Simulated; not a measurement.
Na₃Sb, a known structure type with other elements, at an estimated volume

```
Sb Na
1.0
     5.20842    0.00000    0.00000
    -2.60421    4.51063    0.00000
     0.00000    0.00000    9.19459
Sb Na
2 6
Direct
  0.33330 0.66670 0.25000
  0.66660 0.33330 0.75000
  0.00000 0.00000 0.25000
  0.00000 0.00000 0.75000
  0.33330 0.66670 0.58300
  0.66660 0.33330 0.08300
  0.33330 0.66670 0.91700
  0.66670 0.33340 0.41700
```

Single point with r2SCAN, no spin polarisation. Cutoff 500 eV, PAW datasets, 6×6×3 Γ-centred k mesh, fermi-dirac filling (width 0.1 eV).

Problem. Describe some of the short contacts.

Solution. Sb–Na at 3.01 Å: least valence density 0.11 e/Å³ and ELF 0.05 there, a closed-shell (ionic or weak) contact. Na–Na at 3.07 Å: least valence density 0.03 e/Å³ and ELF 0.03 there, so no covalent bond. Both are smooth PAW fields, read partly inside the augmentation spheres.

Problem. Are the atoms at rest?

Solution. Nearly at rest: the largest force is 0.033 eV/Å.

Problem. What does the stress say?

Solution. The pressure is 1.9 GPa (compression positive), so with the atoms held at these fractions the cell would first expand.

Problem. Is there a gap, and of what kind?

Solution. The gap is 1.21 eV, direct at the points sampled.

Origin: a known structure type with other elements, at an estimated volume, so it need not be a known compound. Caveats: no spin-orbit coupling, which can shift this gap by tenths of an eV.

The run behind this (8 atoms in its input) took 2.3 min on one thread (processor not recorded). The program was a development build.
